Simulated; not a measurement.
FeN: relaxation of cell and atoms

The calculation used DFT, PBE, PAW with the program's default frozen-core files, scalar-relativistic.

Command: `dft run input.yaml --threads 1 --pin off --max-ram 3072MiB --backend cpu --events-out ev --progress --plain --runs-dir out` The run took 65 s on 1 thread of Arm Neoverse V1, with other jobs on the host.

```yaml
crystal:
  lattice:
    - [0.0, 2.2322827293, 2.2322827293]
    - [2.2322827293, 0.0, 2.2322827293]
    - [2.2322827293, 2.2322827293, 0.0]
  atoms:
    - { symbol: Fe, position: [0.0, 0.0, 0.0], spin: 3.0 }
    - { symbol: "N", position: [0.25, 0.25, 0.25] }
magnetization:
  spin_polarized: true
kpoints:
  mp_grid: { grid: [13, 13, 13] }
scf:
  occupations: { method: fermi_dirac, width: 0.05 }
hamiltonian:
  xc: pbe
  pseudopotentials: { kind: paw }
output:
  forces: true
  stress: true
  write_density: true
  write_potential: true
  elf: true
  volumetric_format: npy
relax:
  f_tol: 0.005
  max_steps: 80
  cell: {}
```

The run is spin-polarised from parallel moments and ends with 0.00 μB in the cell; other orders may lie lower.

The cell is built from the zincblende type as a first guess.

The cutoff is 420 eV; energies and pressures of the walk include the program's estimate of the Pulay term.

Each frame lists the cell vectors (Å), then Cartesian positions (Å); symmetry keeps all forces zero. Free energies count from the first step, -4864.3755 eV.

The walk took 7 evaluations in all; steps that aren't listed are left out.

Step 1: E = 0.0 meV, P = -31.30 GPa

```
cell 0.0000 2.2323 2.2323 2.2323 0.0000 2.2323 2.2323 2.2323 0.0000
Fe    0.0000    0.0000    0.0000
N     1.1161    1.1161    1.1161
```

Step 2: E = -310.0 meV, P = -16.79 GPa

```
cell 0.0000 2.1644 2.1644 2.1644 0.0000 2.1644 2.1644 2.1644 0.0000
Fe    0.0000    0.0000    0.0000
N     1.0822    1.0822    1.0822
```

Step 3:

```
cell 0.0000 2.0953 2.0953 2.0953 0.0000 2.0953 2.0953 2.0953 0.0000
Fe    0.0000    0.0000    0.0000
N     1.0477    1.0477    1.0477
```

(1) Give the energy, pressure of step 3.

(2) How does the relaxation end?

Results:

(1) E = -385.6 meV, P = 7.09 GPa
```
Fe    0.0000    0.0000    0.0000
N     1.0477    1.0477    1.0477
```

(2) It converges, with a = 4.223 Å, b = 4.223 Å, c = 4.223 Å, α = 90.00°, β = 90.00°, γ = 90.00° (conventional cell, space group F-43m). The last solve (on a basis chosen afresh for the final cell, so its energy is not quite comparable) gives E = -387.9 meV, P = 0.00 GPa:
```
cell 0.0000 2.1117 2.1117 2.1117 0.0000 2.1117 2.1117 2.1117 0.0000
Fe    0.0000    0.0000    0.0000
N     1.0558    1.0558    1.0558
```
